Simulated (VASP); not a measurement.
# Ta2N3 (Ia-3) in VASP: settings compared

Aim: see how the results for Ta2N3 move with the level of theory and the settings. Levels: PBE, PBE+D3(BJ), LDA. Tasks: relaxation of cell and atoms.

All numbers are computed with VASP 6.6.1; they aren't measurements. Logs are shortened: lines on timing, memory, paths and dates and some standing lists are left out, and cuts for length are marked.

**1. The crystal as given**

The structure is cubic, space group Ia-3 (No. 206). Conventional cell: a = 9.811 Å, b = 9.811 Å, c = 9.811 Å, α = 90.00°, β = 90.00°, γ = 90.00°. Around Ta (site symmetry 2) lie 6 N at 2.08 to 2.18 Å. Ta (site symmetry -3) is surrounded by 6 N at 2.14 Å. Around N (site symmetry 1) lie 4 Ta at 2.08 to 2.18 Å.

The cell was built by a generator and needn't be a form met in nature.

**2. Relaxation of cell and atoms, PBE**

INCAR

```
SYSTEM = Ta2N3
ALGO = Normal
EDIFF = 1E-7
EDIFFG = -0.005
ENCUT = 600
GGA = PE
IBRION = 2
ISIF = 3
ISMEAR = 0
KPAR = 8
LASPH = .TRUE.
LCHARG = .FALSE.
LREAL = Auto
LWAVE = .FALSE.
NELM = 80
NSW = 90
PREC = Accurate
SIGMA = 0.03
```

KPOINTS

```
k-points
0
G
  4 4 4
  0 0 0
```

POSCAR

```
Ta2N3                                   
1.0
   -4.9054821594      4.9054821594      4.9054821594
    4.9054821594     -4.9054821594      4.9054821594
    4.9054821594      4.9054821594     -4.9054821594
  Ta              N             
    16    24
Direct
     0.2500000000000000    0.2114803710639493    0.9614803710639493
     0.7500000000000000    0.2885196289360507    0.5385196289360507
     0.9614803710639493    0.2500000000000000    0.2114803710639493
     0.5385196289360507    0.7500000000000000    0.2885196289360507
     0.2114803710639493    0.9614803710639493    0.2500000000000000
     0.2885196289360507    0.5385196289360507    0.7500000000000000
     0.7500000000000000    0.7885196289360507    0.0385196289360507
     0.2500000000000000    0.7114803710639493    0.4614803710639493
     0.0385196289360506    0.7500000000000000    0.7885196289360507
     0.4614803710639493    0.2500000000000000    0.7114803710639493
     0.7885196289360507    0.0385196289360507    0.7500000000000000
     0.7114803710639493    0.4614803710639493    0.2500000000000000
     0.5000000000000000    0.5000000000000000    0.5000000000000000
     0.5000000000000000    0.0000000000000000    0.0000000000000000
     0.0000000000000000    0.5000000000000000    0.0000000000000000
     0.0000000000000000    0.0000000000000000    0.5000000000000000
     0.5337111326065265    0.7762454602267108    0.5509315265670969
     0.7253139336596143    0.9827796060394298    0.9490684734329031
     0.9662888673934735    0.5172203939605702    0.2425343276201845
     0.7746860663403857    0.7237545397732892    0.2574656723798155
     0.5509315265670969    0.5337111326065265    0.7762454602267108
     0.9490684734329031    0.7253139336596143    0.9827796060394298
     0.2425343276201845    0.9662888673934735    0.5172203939605702
     0.2574656723798155    0.7746860663403857    0.7237545397732892
     0.7762454602267108    0.5509315265670969    0.5337111326065265
     0.9827796060394297    0.9490684734329031    0.7253139336596143
     0.5172203939605703    0.2425343276201845    0.9662888673934735
     0.7237545397732892    0.2574656723798155    0.7746860663403857
     0.4662888673934736    0.2237545397732892    0.4490684734329032
     0.2746860663403860    0.0172203939605705    0.0509315265670969
     0.0337111326065264    0.4827796060394296    0.7574656723798157
     0.2253139336596140    0.2762454602267109    0.7425343276201843
     0.4490684734329032    0.4662888673934736    0.2237545397732892
     0.0509315265670969    0.2746860663403860    0.0172203939605705
     0.7574656723798157    0.0337111326065264    0.4827796060394296
     0.7425343276201843    0.2253139336596140    0.2762454602267109
     0.2237545397732892    0.4490684734329032    0.4662888673934736
     0.0172203939605705    0.0509315265670969    0.2746860663403860
     0.4827796060394295    0.7574656723798157    0.0337111326065264
     0.2762454602267109    0.7425343276201843    0.2253139336596140
```

Potentials or basis: VASP PAW PBE potentials, release 64 (Ta_pv, N).

Started as:

```console
$ cat potpaw_PBE.64/Ta_pv/POTCAR potpaw_PBE.64/N/POTCAR > POTCAR
$ mpirun -np 8 vasp_std > vasp.out
```

OUTCAR:

```text
SYSTEM = Ta2N3
   EDIFF = 1E-7
   EDIFFG = -0.005
   ENCUT = 600
   GGA = PE
   IBRION = 2
   ISIF = 3
   ISMEAR = 0
   LASPH = .TRUE.
   LREAL = Auto
   NELM = 80
   NSW = 90
   PREC = Accurate

 ion  position               nearest neighbor table
   1  0.250  0.211  0.961-  30 2.08  32 2.08  33 2.08  34 2.08  26 2.18  27 2.18  16 3.21  14 3.21
                             9 3.23  10 3.23  11 3.23  12 3.23
   2  0.750  0.289  0.539-  29 2.08  31 2.08  35 2.08  36 2.08  25 2.18  28 2.18  15 3.21  13 3.21
                             9 3.23  12 3.23  10 3.23  11 3.23
   3  0.961  0.250  0.211-  36 2.08  34 2.08  37 2.08  38 2.08  18 2.18  19 2.18  14 3.21  15 3.21
                             8 3.23  11 3.23   7 3.23  12 3.23
   4  0.539  0.750  0.289-  33 2.08  35 2.08  39 2.08  40 2.08  17 2.18  20 2.18  16 3.21  13 3.21
                            11 3.23   8 3.23   7 3.23  12 3.23
   5  0.211  0.961  0.250-  40 2.08  38 2.08  29 2.08  30 2.08  22 2.18  23 2.18  15 3.21  16 3.21
                             9 3.23  10 3.23   7 3.23   8 3.23
   6  0.289  0.539  0.750-  37 2.08  39 2.08  31 2.08  32 2.08  21 2.18  24 2.18  13 3.21  14 3.21
                             7 3.23   8 3.23   9 3.23  10 3.23
   7  0.750  0.789  0.039-  18 2.08  20 2.08  21 2.08  22 2.08  38 2.18  39 2.18  16 3.21  14 3.21
                             3 3.23   4 3.23   5 3.23   6 3.23
   8  0.250  0.711  0.461-  17 2.08  19 2.08  23 2.08  24 2.08  37 2.18  40 2.18  15 3.21  13 3.21
                             3 3.23   6 3.23   4 3.23   5 3.23
   9  0.039  0.750  0.789-  24 2.08  22 2.08  25 2.08  26 2.08  30 2.18  31 2.18  14 3.21  15 3.21
[... 37 lines left out ...]
  39  0.483  0.757  0.034-   6 2.08   4 2.08  14 2.14   7 2.18
  40  0.276  0.743  0.225-   5 2.08   4 2.08  15 2.14   8 2.18

  LATTYP: Found a body centered cubic cell.
 ALAT       =     9.8109643188

  Lattice vectors:

 A1 = (  -4.9054821594,   4.9054821594,   4.9054821594)
 A2 = (   4.9054821594,  -4.9054821594,   4.9054821594)
 A3 = (   4.9054821594,   4.9054821594,  -4.9054821594)

Analysis of symmetry for initial positions (statically):
=====================================================================
 Subroutine PRICEL returns:
 Original cell was already a primitive cell.

 Routine SETGRP: Setting up the symmetry group for a
 body centered cubic supercell.

 Subroutine GETGRP returns: Found 24 space group operations
 (whereof  6 operations were pure point group operations)
 out of a pool of 48 trial point group operations.

The static configuration has the point symmetry S_6 .
 The point group associated with its full space group is T_h .

Analysis of symmetry for dynamics (positions and initial velocities):
=====================================================================
 Subroutine PRICEL returns:
 Original cell was already a primitive cell.

 Routine SETGRP: Setting up the symmetry group for a
[... 183 lines left out ...]
   IALGO  =     38    algorithm
   IMIX   =      4    mixing-type and parameters
     AMIX     =   0.40;   BMIX     =  1.00
     AMIX_MAG =   1.60;   BMIX_MAG =  1.00
  volume/ion in A,a.u.               =      11.80        79.66
  Fermi-wavevector in a.u.,A,eV,Ry     =   1.401104  2.647703 26.709494  1.963092
  Thomas-Fermi vector in A             =   2.523998
   LORBIT       =      0    0 simple, 1 ext, 2 COOP (PROOUT), +10 PAW based schemes
   GGA     = PE    functional components
   LHFCALC =     F    Hartree Fock is set to
   AEXX    =    0.0000 exact exchange contribution
   IVDW    =     0    specifies the selected vdW correction
   LEPSILON=     F    determine dielectric tensor
   LRPA    =     F    only Hartree local field effects (RPA)
 conjugate gradient relaxation of ions
 non-spin polarized calculation
 Gauss-broadening in eV      SIGMA  =   0.03
  energy-cutoff  :      600.00
  volume of cell :      472.18
 maximum number of plane-waves:     15780
 NGX is ok and might be reduce to    70
   NGX = 33   NGY = 33   NGZ = 33

--------------------------------------- Ionic step        1  -------------------------------------------

 number of electron     295.9999995 magnetization

 Free energy of the ion-electron system (eV)
  ---------------------------------------------------
  ext. energy  EPLUGINS =         0.00000000
  ---------------------------------------------------
  free energy    TOTEN  =      -427.72924262 eV

  energy without entropy =     -427.71939937  energy(sigma->0) =     -427.72432100

------------------------ aborting loop because EDIFF is reached ----------------------------------------

  FORCE on cell =-STRESS in cart. coord.  units (eV):
  Direction    XX          YY          ZZ          XY          YZ          ZX
  --------------------------------------------------------------------------------------
  -------------------------------------------------------------------------------------
  Total        0.1002724      0.1002724      0.1002724     -0.0000000      0.0000000      0.0000000
  in kB        0.3402411      0.3402411      0.3402411     -0.0000000      0.0000000      0.0000000
  external PRESSURE =       0.3402411 kB  Pullay stress =       0.0000000 kB
[... 135 lines left out ...]
--------------------------------------- Ionic step        3  -------------------------------------------

 number of electron     295.9999995 magnetization

 Free energy of the ion-electron system (eV)
  ---------------------------------------------------
  ext. energy  EPLUGINS =         0.00000000
  ---------------------------------------------------
  free energy    TOTEN  =      -427.72926463 eV

  energy without entropy =     -427.71937593  energy(sigma->0) =     -427.72432028

 E-fermi :   6.9617     XC(G=0): -12.0369

 val. band max:        6.9331596521   @ k =   0.2500   0.2500   0.2500
 cond. band min:       6.9617871855   @ k =   0.2500   0.0000   0.0000
 fundamental gap:      0.0286275334
 Fermi energy:         6.9617291319

 k-point     1 :       0.0000    0.0000    0.0000
  band No.  band energies     occupation
      1     -29.5799      2.00000
      2     -29.5799      2.00000
      3     -29.5799      2.00000
      4     -29.5163      2.00000
      5     -29.5163      2.00000
      6     -29.5163      2.00000
[... 1293 lines left out ...]
    159       7.7375      0.00000
    160       7.7375      0.00000
 [bands above 160 left out]

------------------------ aborting loop because EDIFF is reached ----------------------------------------

  FORCE on cell =-STRESS in cart. coord.  units (eV):
  Direction    XX          YY          ZZ          XY          YZ          ZX
  --------------------------------------------------------------------------------------
  -------------------------------------------------------------------------------------
  Total       -0.0763948     -0.0763948     -0.0763948      0.0000000      0.0000000      0.0000000
  in kB       -0.2591652     -0.2591652     -0.2591652      0.0000000      0.0000000      0.0000000
  external PRESSURE =      -0.2591652 kB  Pullay stress =       0.0000000 kB
[... 55 lines left out ...]
  FREE ENERGIE OF THE ION-ELECTRON SYSTEM (eV)
  ---------------------------------------------------
  free  energy   TOTEN  =      -427.7292646320 eV

  energy  without entropy=     -427.7193759320  energy(sigma->0) =     -427.72432028

 reached required accuracy - stopping structural energy minimisation
```

It took 12 min on 8 MPI ranks of Intel Xeon 6975P-C (Granite Rapids), shared host; peak memory 1.1 GiB.

What came out:

* Free energy: -427.7293 eV
* Relaxed volume: 11.81 Å³/atom
* Relaxed cell: a = 8.497 Å, b = 8.497 Å, c = 8.497 Å, α = 109.47°, β = 109.47°, γ = 109.47°
* Space group after relaxing (to 0.05 Å): Ia-3 (No. 206)
* Energy gained by relaxing: 0.0 meV/atom
* Ionic steps: 3
* Pressure after relaxing: 0.0 GPa
* Largest force after relaxing: 0.004 eV/Å
* Band gap on the k mesh: none (metal or under the smearing width)

Forces on the atoms (eV/Å):
```
Ta  -0.003  0.000  0.000
Ta   0.003  0.000  0.000
Ta   0.000 -0.003  0.000
Ta   0.000  0.003  0.000
Ta   0.000  0.000 -0.003
Ta   0.000  0.000  0.003
Ta   0.003  0.000  0.000
Ta  -0.003  0.000  0.000
Ta   0.000  0.003  0.000
Ta   0.000 -0.003  0.000
Ta   0.000  0.000  0.003
Ta   0.000  0.000 -0.003
Ta   0.000  0.000  0.000
Ta   0.000  0.000  0.000
Ta   0.000  0.000  0.000
Ta   0.000  0.000  0.000
N   -0.002  0.001  0.003
N    0.002 -0.001  0.003
N   -0.002 -0.001 -0.003
N    0.002  0.001 -0.003
N    0.003 -0.002  0.001
N    0.003  0.002 -0.001
N   -0.003 -0.002 -0.001
N   -0.003  0.002  0.001
N    0.001  0.003 -0.002
N   -0.001  0.003  0.002
N   -0.001 -0.003 -0.002
N    0.001 -0.003  0.002
N    0.002 -0.001 -0.003
N   -0.002  0.001 -0.003
N    0.002  0.001  0.003
N   -0.002 -0.001  0.003
N   -0.003  0.002 -0.001
N   -0.003 -0.002  0.001
N    0.003  0.002  0.001
N    0.003 -0.002 -0.001
N   -0.001 -0.003  0.002
N    0.001 -0.003 -0.002
N    0.001  0.003  0.002
N   -0.001  0.003 -0.002
```

Final structure:
```
CELL_PARAMETERS angstrom
-4.90583 4.90583 4.90583
4.90583 -4.90583 4.90583
4.90583 4.90583 -4.90583
ATOMIC_POSITIONS crystal
Ta 0.25000 0.21148 0.96148
Ta 0.75000 0.28852 0.53852
Ta 0.96148 0.25000 0.21148
Ta 0.53852 0.75000 0.28852
Ta 0.21148 0.96148 0.25000
Ta 0.28852 0.53852 0.75000
Ta 0.75000 0.78852 0.03852
Ta 0.25000 0.71148 0.46148
Ta 0.03852 0.75000 0.78852
Ta 0.46148 0.25000 0.71148
Ta 0.78852 0.03852 0.75000
Ta 0.71148 0.46148 0.25000
Ta 0.50000 0.50000 0.50000
Ta 0.50000 0.00000 0.00000
Ta 0.00000 0.50000 0.00000
Ta 0.00000 0.00000 0.50000
N 0.53373 0.77625 0.55093
N 0.72532 0.98280 0.94907
N 0.96627 0.51720 0.24252
N 0.77468 0.72375 0.25748
N 0.55093 0.53373 0.77625
N 0.94907 0.72532 0.98280
N 0.24252 0.96627 0.51720
N 0.25748 0.77468 0.72375
N 0.77625 0.55093 0.53373
N 0.98280 0.94907 0.72532
N 0.51720 0.24252 0.96627
N 0.72375 0.25748 0.77468
N 0.46627 0.22375 0.44907
N 0.27468 0.01720 0.05093
N 0.03373 0.48280 0.75748
N 0.22532 0.27625 0.74252
N 0.44907 0.46627 0.22375
N 0.05093 0.27468 0.01720
N 0.75748 0.03373 0.48280
N 0.74252 0.22532 0.27625
N 0.22375 0.44907 0.46627
N 0.01720 0.05093 0.27468
N 0.48280 0.75748 0.03373
N 0.27625 0.74252 0.22532
```

Spin-orbit coupling is left out, which matters for the levels of Ta.

(Part 1 of 4 ends here.)
